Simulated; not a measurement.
**GdNi with scf.eigensolver.kind changed**

Computed with a plane-wave PAW code (scalar-relativistic, PAW set soft_2): PBE, collinear spin, 420 eV cutoff, k-mesh 8×8×8. These are the settings of the reference run.

Cell:

```
Gd Ni
1.0
     1.88989   -5.18032    0.00000
     1.88989    5.18032    0.00000
     0.00000    0.00000    4.22084
Gd Ni
2 2
Cartesian
  1.8899 -3.7398 1.0552
  1.8899 3.7398 3.1656
  1.8899 -0.7409 1.0552
  1.8899 0.7409 3.1656
```

The reference run of this cell is solved again as a single point with these keys changed:

| key | reference run | changed run |
| --- | --- | --- |
| scf.eigensolver.kind | not typed | davidson |

How does the changed run end?



| quantity | reference run | changed run |
| --- | --- | --- |
| energy, changed less reference (meV an atom) | 0 | 0.0 |
| pressure (GPa) | 0.0 | 0.0 |
| largest force (eV/Å) | 0.00 | 0.00 |
| gap on the mesh (eV) | 0.00 | 0.00 |
| moment of the cell (μB) | 14.48 | 14.48 |

The results hardly move, so this setting matters little here, or the typed value is the one that the program takes anyway. It took 20 iterations.

Caveats: the reference run: Gd without a U keeps its half-filled shell, but its 4f levels lie too near the Fermi level; the reference run: open f or d shells may hold a state above the lowest; a single point, atoms not relaxed again.

Of two timed runs behind this (inputs of 4 atoms), the shorter took 23 s of wall time and the longer 2.6 min, on 8 threads of Arm Neoverse V1. Among them: PBE cell relaxation, 2.6 min. Launch command: `dft run input.yaml --threads 8 --pin off --max-ram 14336MiB --backend cpu --events-out ev --progress --plain --runs-dir out`. The hosts were shared with other jobs. The program was a development build.
